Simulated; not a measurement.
## Relaxing Ru3Se

Computed with DFT PBE, scalar-relativistic, plane waves, PAW. Cutoff 420 eV, Γ-centred k mesh, Gaussian smearing, collinear spin, first started from parallel moments.

The start puts Ru3Se on the A15 structure type (Pm-3n, No. 223), with Se in place of Si, Ru in place of Cr, at a guessed volume.

```
CELL_PARAMETERS angstrom
5.12722 0.00000 0.00000
0.00000 5.12722 0.00000
0.00000 0.00000 5.12722
ATOMIC_POSITIONS crystal
Ru 0.00000 0.50000 0.25000
Ru 0.00000 0.50000 0.75000
Ru 0.25000 0.00000 0.50000
Ru 0.75000 0.00000 0.50000
Ru 0.50000 0.75000 0.00000
Ru 0.50000 0.25000 0.00000
Se 0.00000 0.00000 0.00000
Se 0.50000 0.50000 0.50000
```

Steps on the 4×4×4 mesh (8 atoms). 5 of 5 steps are shown, and the free energy counts from the last. Trial steps that were taken back and renewals of the plane-wave basis can be among the rows.

| step | ΔF (meV/atom) | V (Å³/atom) | P (GPa) |
| --- | --- | --- | --- |
| 1 | 110.4 | 16.85 | -17.19 |
| 2 | 10.6 | 14.50 | 7.50 |
| 3 | -0.1 | 15.14 | -1.65 |
| 4 | -0.8 | 15.02 | -0.03 |
| 5 | 0.0 | 15.02 | 0.02 |

A final relaxation ran on a 8×8×8 mesh. The relaxed crystal, Pm-3n (No. 223):

```
Ru Se
1.0
     4.93161    0.00000    0.00000
     0.00000    4.93161    0.00000
     0.00000    0.00000    4.93161
Ru Se
6 2
Direct
  0.00000 0.50000 0.25000
  0.00000 0.50000 0.75000
  0.25000 0.00000 0.50000
  0.75000 0.00000 0.50000
  0.50000 0.75000 0.00000
  0.50000 0.25000 0.00000
  0.00000 0.00000 0.00000
  0.50000 0.50000 0.50000
```

```json
{
 "Volume per atom": "14.99 Å³",
 "Density": "10.58 g/cm³",
 "Energy over the elements": "0.82 eV/atom",
 "Gap on the 8×8×8 mesh": "0 eV (a metal)",
 "Net moment per atom": "0.06 μB",
 "Largest site moment": "0.08 μB"
}
```

Formation energies are uncorrected and refer to the elements' standard structures at the same level.

The final run used a 8×8×8 mesh on its 8-atom cell and 0.10 eV smearing. For metals, differences of a few meV/atom aren't resolved.

A structure relaxed within its symmetry needn't be a true minimum.

Cost: 3 runs of about 10 core-minutes in all, on Intel Xeon Platinum 8259CL (Skylake/Cascade Lake) (shared hosts).